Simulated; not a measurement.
# AgF: the band gap up the ladder of functionals

The task here is to estimate one member of a computed series from the others.

Code: an electronic-structure code. PAW datasets, plane waves. The calculation is spin-unpolarised, and the structure need not be a phase that has been made.

## The cell

The cell was relaxed beforehand with r2SCAN.

The symmetry is F-43m (No. 216, cubic); a = 5.348 Å in the conventional setting, 19.12 Å³ an atom. Ag has 4 F at 2.32 Å; F has 4 Ag at 2.32 Å.

Coordinates:

```
CELL_PARAMETERS angstrom
0.00000 2.67418 2.67418
2.67418 0.00000 2.67418
2.67418 2.67418 0.00000
ATOMIC_POSITIONS crystal
Ag 0.00000 0.00000 0.00000
F 0.25000 0.25000 0.25000
```

The first run:

input.yaml reads:

```yaml
crystal:
  lattice:
    - [0.0, 2.6741814723, 2.6741814723]
    - [2.6741814723, 0.0, 2.6741814723]
    - [2.6741814723, 2.6741814723, 0.0]
  atoms:
    - { symbol: Ag, position: [0.0, 0.0, 0.0] }
    - { symbol: F, position: [0.25, 0.25, 0.25] }
kpoints:
  mp_grid: { grid: [8, 8, 8] }
  band_path:
    path:
      - [[0.0, 0.0, 0.0], [-0.5, -0.5, -3.691244674104e-34], [-0.375, -0.375, 0.25]]
      - [[-0.375, -2.697743301309e-17, 0.375], [0.0, 0.0, 0.0], [1.735454111865e-17, 1.735454111865e-17, 0.5], [-0.5, -0.25, 0.25], [-0.5, -0.5, -3.691244674104e-34]]
    npoints: 10
hamiltonian:
  xc: pbe
scf:
  occupations: { method: fermi_dirac, width: 0.02 }
  n_extra_bands: 4
output:
  forces: true
  stress: true
  eigenvalues: true
```

On the command line:

```sh
$ dft run input.yaml --threads 2 --pin off --max-ram 2211MiB --backend cpu --events-out ev --progress --plain --runs-dir out
```

Among the steps run: Band structure with PBE; r2SCAN at the same geometry; HSE06 at the same geometry; PBE+SOC at the same geometry; PBE0; LDA; Single point with HSE06+SOC.

One of the session's tables, all rows but one given; the rest of the session is left out.

```
    level  gap (eV)
      PBE      0.07
   r2SCAN      0.41
    HSE06         ?
  PBE+SOC      0.07
     PBE0      2.64
      LDA      0.00
HSE06+SOC      1.73
```

**Question.** Estimate the row for HSE06.

The run gave: gap (eV): 1.89. In the column «gap (eV)» it lies between HSE06+SOC (1.73) and PBE0 (2.64).

Meshes: PBE 8×8×8, r2SCAN 8×8×8, HSE06 6×6×6, PBE+SOC 8×8×8, PBE0 6×6×6, LDA 8×8×8, HSE06+SOC 4×4×4

PBE reaches 4 % of the HSE06 value, and r2SCAN 22 %. PBE0 lies 0.75 eV above HSE06, which differs from it by screening the long-range exchange. The levels disagree on whether the gap is direct.

Caveats from the session: Warnings in the runs' records: stress exchange threshold loose, stress scf threshold loose.

Cost: 7 timed runs behind this (inputs of 2 atoms) needed 1.7 to 42 s of wall time each (median 5.5 s), on 2 threads of Arm Neoverse V2. Of these: LDA single point, 1.7 s; PBE band structure, 2.1 s; r2SCAN single point, 3.5 s; HSE06 single point, 34 s; PBE0 single point, 34 s. The times give a sense of scale, and aren't a controlled comparison. The hosts were shared with other jobs. The program was a development build.
